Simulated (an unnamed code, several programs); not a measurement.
LiF in the h-MgO structure, relaxed with r2SCAN in the unnamed code (plane waves, PAW): space group P6_3/mmc (No. 194), hexagonal; conventional cell a = 3.280 Å, c = 4.000 Å, 9.32 Å³ an atom. Around Li lie 5 F at 1.89–2.00 Å; around F lie 5 Li at 1.89–2.00 Å. The cell was then scaled with its shape and fractional coordinates held, which makes it stiffer than a relaxed compression. Note: simulated data, non-magnetic, for a generated structure that need not be the stable one.

```csv
V (Å³/atom),E (meV/atom)
8.758,7.40
9.037,1.75
9.317,0.00
9.876,5.99
```

**Question.** Pass a cubic E = c₀ + c₁u + c₂u² + c₃u³, with u = V − 9.247 Å³, through these points.

**Answer.** c₀ = 0.10, c₁ = -2.976, c₂ = 22.332, c₃ = -4.3159 (meV and Å³).

**Question.** Where is the minimum, and what bulk modulus follows?

**Answer.** dE/du = 0 at u = +0.068, so V₀ = 9.31 Å³. B = V₀ d²E/dV² = 9.31 × (2c₂ + 6c₃u) = 9.31 × 42.903 = 400 meV/Å³, and 1 meV/Å³ is 0.16022 GPa: 64 GPa. A third-order Birch-Murnaghan fit to all five points gives 9.32 Å³ and 63 GPa.

**Question.** Predict the energy and the pressure at the withheld volume, 9.596 Å³.

**Answer.** With u = +0.349: E ≈ 1.60 meV and P = −dE/dV ≈ -1.77 GPa. The run gives 1.57 meV and, from its stress, -1.76 GPa.

Time and hardware: 5 of the runs behind this (r2SCAN single point; inputs of 4 atoms) took 1.9 to 2.1 s of wall time each (median 1.9 s), on 2 threads of Arm Neoverse V1. Launch command: `dft run input.yaml --threads 2 --pin off --max-ram 2764MiB --backend cpu --events-out ev --progress --plain --runs-dir out`. The hosts were shared, so the times are rough. The unnamed code was a development build.
